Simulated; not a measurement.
Here is an unrelaxed guess for BeH2.

Space group P6mm (No. 183). a = 3.630 Å, b = 3.630 Å, c = 3.488 Å, α = 90.00°, β = 90.00°, γ = 120.00°
| atom | site | symmetry | x | y | z |
| --- | --- | --- | --- | --- | --- |
| Be | 1a | 6mm | 0.0000 | 0.0000 | 0.5095 |
| H | 2b | 3m. | 0.3333 | 0.6667 | 0.2750 |

Method: DFT PBE, scalar-relativistic, plane waves, PAW. Plane waves to 420 eV, a k mesh through Γ of 6×6×6 on the computed 3-atom cell and Gaussian smearing (0.10 eV); no spin polarisation.

Energies over the elements count from the elements' standard structures at the same level (H₂ as a molecule), with no fitted energy shifts.

Q: How far from equilibrium is it?

A: The pressure is -16.6 GPa (the mean over three directions, positive in compression), the largest force is 1.40 eV/Å, and the energy is +1.55 eV/atom against the elements. The shortest distance is 2.10 Å.

Q: Is it a good guess?

A: A rough one: relaxing gains about 0.82 eV/atom (the start's value is from the coarse mesh, so the gain is rough) in 19 ionic steps and ends at +0.72 eV/atom on the finer mesh. The symmetry goes from P6mm (No. 183) to P6/mmm (No. 191). The volume per atom shrinks by 54.7 %, from 13.3 to 6.0 Å³. The shortest distance goes from 2.10 Å (H–H) to 1.63 Å (Be–H and H–H). Conventional cell: a = 2.817 Å, c = 2.627 Å. Be has 6 H at 1.63 Å; H has 3 Be at 1.63 Å and 3 H at 1.63 Å.

The last run used an 18×18×18 mesh for its 3-atom cell and Gaussian smearing of 0.10 eV. Weakly bound directions are ill-defined at this level, which has no dispersion term. With hydrogen, zero-point motion can shift formation energies by some tens of meV/atom. The relaxation can't lower the symmetry of the start, and the grade says only how near the guess is to its own end. A structure relaxed within its symmetry needn't be a true minimum. Another cell of BeH2 relaxed alike, in P1, lies 0.74 eV/atom lower, so this cell isn't the stable form at this level.

Wall-clock times, where recorded: PBE single point (3 atoms), 1.7 s; PBE cell relaxation (3 runs, 3 to 6 atoms), 23 s to 1.7 min each. They ran on one thread of Intel Xeon at 2.5 GHz (Skylake/Cascade Lake). Launch command: `dft run input.yaml --threads 1 --pin off --max-ram 2560MiB --backend cpu --events-out ev --progress --plain --runs-dir out`. This isn't a like-for-like benchmark. The hosts were shared, so the times are rough. The program was a development build.
